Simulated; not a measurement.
All numbers below come from DFT PBE, scalar-relativistic, plane waves, PAW. All cells share a 420 eV cutoff and Γ-centred k meshes spaced about 0.3 Å⁻¹ or finer (0.25 for metals, 2π included). No spin polarisation in the final relaxations.

These are static total energies at zero pressure. All come from trial cells, and lower structures may exist.

Problem. Order these relaxed structures of TaBi2O5 by energy, lowest first, with the energy over the lowest of them.
A.

```
Ta Bi O
1.0
    -4.53324    4.53324    3.11000
     4.53324   -4.53324    3.11000
     4.53324    4.53324   -3.11000
Ta Bi O
2 4 10
Direct
  0.22540 0.22540 0.00000
  0.77460 0.77460 0.00000
  0.17846 0.40844 0.58690
  0.59156 0.17846 0.77002
  0.40844 0.82154 0.22998
  0.82154 0.59156 0.41310
  0.75000 0.25000 0.50000
  0.47853 0.20587 0.12184
  0.35669 0.47853 0.27267
  0.20587 0.08402 0.72733
  0.08402 0.35669 0.87816
  0.91598 0.64331 0.12184
  0.79413 0.91598 0.27267
  0.64331 0.52147 0.72733
  0.52147 0.79413 0.87816
  0.25000 0.75000 0.50000
```

B.

```
Ta Bi O
1.0
     2.00518   -6.22775    0.00000
     2.00518    6.22775    0.00000
     0.00000    0.00000   10.72538
Ta Bi O
2 4 10
Direct
  0.15541 0.84459 0.75000
  0.84459 0.15541 0.25000
  0.86422 0.13578 0.59191
  0.86422 0.13578 0.90809
  0.13578 0.86422 0.40809
  0.13578 0.86422 0.09191
  0.05352 0.94648 0.61552
  0.05352 0.94648 0.88448
  0.27624 0.72376 0.89008
  0.27624 0.72376 0.60992
  0.94648 0.05352 0.38448
  0.94648 0.05352 0.11552
  0.72376 0.27624 0.39008
  0.72376 0.27624 0.10992
  0.32012 0.67988 0.25000
  0.67988 0.32012 0.75000
```

Solution. B (0 meV/atom), A (146 meV/atom). Forms: B Cmcm; A I4/m. Counting O atoms around Bi and Ta (those within 1.25 times the shortest such distance or 1.15 times the sum of covalent radii, 1.27 where that leaves under three; a plus sign parts nearer from farther groups): B has Ta 6, Bi 4+2; A has Ta 4, Bi 4+4.

These runs have no spin–orbit coupling, which can matter for Bi and Ta. Cells relaxed within their symmetry can be saddle points. Some types were kept out of the candidates beforehand, so the set may lack a known form.

Cost: 4 of the runs behind this (PBE cell relaxation; inputs of 16 atoms) took 2.3 to 17 min of wall time each, on one thread of Arm Neoverse V1. Launch command: `dft run input.yaml --threads 1 --pin off --max-ram 2560MiB --backend cpu --events-out ev --progress --plain --runs-dir out`. The hosts were shared with other jobs. The program was a development build.
